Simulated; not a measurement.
Level of theory: DFT PBE, scalar-relativistic, plane waves, PAW. All cells share a 420 eV cutoff and Γ-centred k meshes spaced at most about 0.3 Å⁻¹ (about 0.25 or finer for metals, 2π included). No spin polarisation.

Each guess is relaxed in cell and atoms at zero pressure, on a coarse mesh first where it starts far from rest and then on a converged one. The steps can't lower the symmetry of the start, but it can rise. Energies are static (0 K, no zero-point motion).

Two unrelaxed guesses for LiTa4O:

A.

```
Li Ta O
1.0
     5.11103    0.00000    0.00000
    -2.55551    4.42628    0.00000
     0.00000    0.00000    3.85953
Li Ta O
1 4 1
Direct
  0.00000 0.00000 0.00000
  0.66667 0.33333 0.00000
  0.50455 0.00910 0.50000
  0.99090 0.49545 0.50000
  0.50455 0.49545 0.50000
  0.33333 0.66667 0.00000
```

B.

```
Li Ta O
1.0
     2.85835    0.00000    0.00000
    -1.42918    2.47540    0.00000
     0.00000    0.00000   11.32822
Li Ta O
1 4 1
Direct
  0.00000 0.00000 0.50000
  0.66667 0.33333 0.62764
  0.00000 0.00000 0.87715
  0.00000 0.00000 0.12285
  0.66667 0.33333 0.37236
  0.66667 0.33333 0.00000
```

Question: Where do they end, and which end is lower?

Answer: B ends lower, by 1.12 eV/atom. A: P-6m2 at 14.6 Å³/atom → P-6m2 at 19.4 Å³/atom; B: P-6m2 at 13.4 Å³/atom → P-6m2 at 16.1 Å³/atom. Counting Li or Ta atoms around O (for each partner element, those within 1.25 times its shortest distance or 1.15 times the sum of covalent radii, where it is the nearest in units of that sum or under 1.3; a plus sign parts groups by distance over the sum of covalent radii), the end of A has O 6+3 and the end of B has O 6. End of A. Conventional cell: a = 5.514 Å, c = 4.415 Å. Li has 3 Ta at 3.18 Å, 3 O at 3.18 Å and 12 Ta at 3.53 Å; Ta on a site of symmetry -6m2 is surrounded by 6 Ta at 2.70 Å, 3 O at 3.18 Å and 3 Li at 3.18 Å; O has 6 Ta at 2.75 Å, 3 Ta at 3.18 Å and 3 Li at 3.18 Å; 1 more site not described. End of B. Conventional cell: a = 2.887 Å, c = 13.408 Å. Li is surrounded by 6 Li at 2.89 Å and 6 Ta at 3.10 Å; Ta on its first site has 9 Ta at 2.89–3.03 Å and 3 Li at 3.10 Å; O has 6 Ta at 2.29 Å and 6 O at 2.89 Å; 1 more site not described.

Ends held by symmetry can be saddle points. These runs have no spin–orbit coupling, which can matter for Ta. A magnetic state wasn't ruled out in cells without spin, among them P-6m2 at 16.1 Å³/atom, P-6m2 at 19.4 Å³/atom.
